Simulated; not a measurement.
**Trial structures of Mo2W: starts and ends**

Level of theory: DFT PBE, scalar-relativistic, plane waves, PAW. All cells share a 420 eV cutoff and Γ-centred k meshes spaced about 0.3 Å⁻¹ or finer (0.25 for metals, 2π included). No spin polarisation in the final relaxations.

Each guess was relaxed in cell and atoms at zero pressure, within the symmetry of its start. These are static total energies at zero pressure. Coordination counts all near atoms (those within 1.25 times the shortest distance at each site; a plus sign parts nearer from farther groups).

```tsv
guess	made from	start group	V start (Å³/atom)	end group	V end (Å³/atom)	coordination at the end	gap on mesh (eV)	E over the lowest end (meV/atom)
1	a cell proposed by chemical analogy	P-3m1	16.4	P-3m1	15.9	Mo 8+6, W 8+6	0	5
2	a cell proposed by chemical analogy	I4/mmm	16.4	I4/mmm (MoSi2 (C11b))	15.9	Mo 8+6, W 8+6	0	0
3	Ta2Se type	P4/nmm	16.1	?	?	?	?	?
4	a cell proposed by chemical analogy	Fmmm	16.4	Fmmm	15.9	Mo 8+6, W 8+6	0	8
```

Guess 3 as it starts:

```cif
data_structure
_symmetry_space_group_name_H-M 'P4/nmm:1'
_symmetry_Int_Tables_number 129
_cell_length_a 3.2132
_cell_length_b 3.2132
_cell_length_c 9.3607
_cell_angle_alpha 90.000
_cell_angle_beta 90.000
_cell_angle_gamma 90.000
_cell_volume 96.65
loop_
_atom_site_label
_atom_site_type_symbol
_atom_site_symmetry_multiplicity
_atom_site_Wyckoff_symbol
_atom_site_fract_x
_atom_site_fract_y
_atom_site_fract_z
_atom_site_occupancy
Mo1 Mo 2 c 0.50000 0.00000 0.75530 1
Mo2 Mo 2 c 0.50000 0.00000 0.07760 1
W1 W 2 c 0.50000 0.00000 0.36650 1
```

Problem. Fill in the missing row: what does this guess relax into, and where does it rank?

Solution. It ends in Mo and W ordered on bcc sites, space group P4/nmm (No. 129), with a = 3.170 Å, c = 9.492 Å, 15.9 Å³/atom and no gap; its coordination is Mo 8+6, W 8+6. It lies 4 meV/atom over the lowest end, within the noise of guess 2 and within the noise of guess 1. Counting all near atoms, this end and the lowest (guess 2) both have Mo 8+6, W 8+6.

Space group P4/nmm:1 (No. 129). a = 3.170 Å, b = 3.170 Å, c = 9.492 Å, α = 90.00°, β = 90.00°, γ = 90.00°
```tsv
atom	site	symmetry	x	y	z
Mo	2c	4mm	0.5000	0.0000	0.7509
Mo	2c	4mm	0.5000	0.0000	0.0826
W	2c	4mm	0.5000	0.0000	0.4159
```

The zero of energy is the elements' standard structures at the same level; no fitted shifts are applied.

Problem. Is the lowest end bound against the elements?

Solution. Too close to call: its formation energy is 0.00 eV/atom. The formation energy is too near zero to say whether this cell lies below the elements.

For metals, differences of a few meV/atom aren't resolved. These runs have no spin–orbit coupling, which can matter for W. With atoms moved at random, I4/mmm came back. Without a clear test, and held by symmetry: P4/nmm, P-3m1 and Fmmm. A lower structure may well exist outside this small set. Some candidate types were left out of the draw beforehand, so a known form may be missing.

Cost: 8 of the runs behind this (PBE cell relaxation; inputs of 3 to 6 atoms) needed 21 s to 5.7 min of wall time each (median 1.7 min), on one thread of Intel Xeon at 2.5 GHz (Skylake/Cascade Lake). Launch command: `dft run input.yaml --threads 1 --pin off --max-ram 2560MiB --backend cpu --events-out ev --progress --plain --runs-dir out`. The hosts were shared, so the times are rough. The program was a development build.
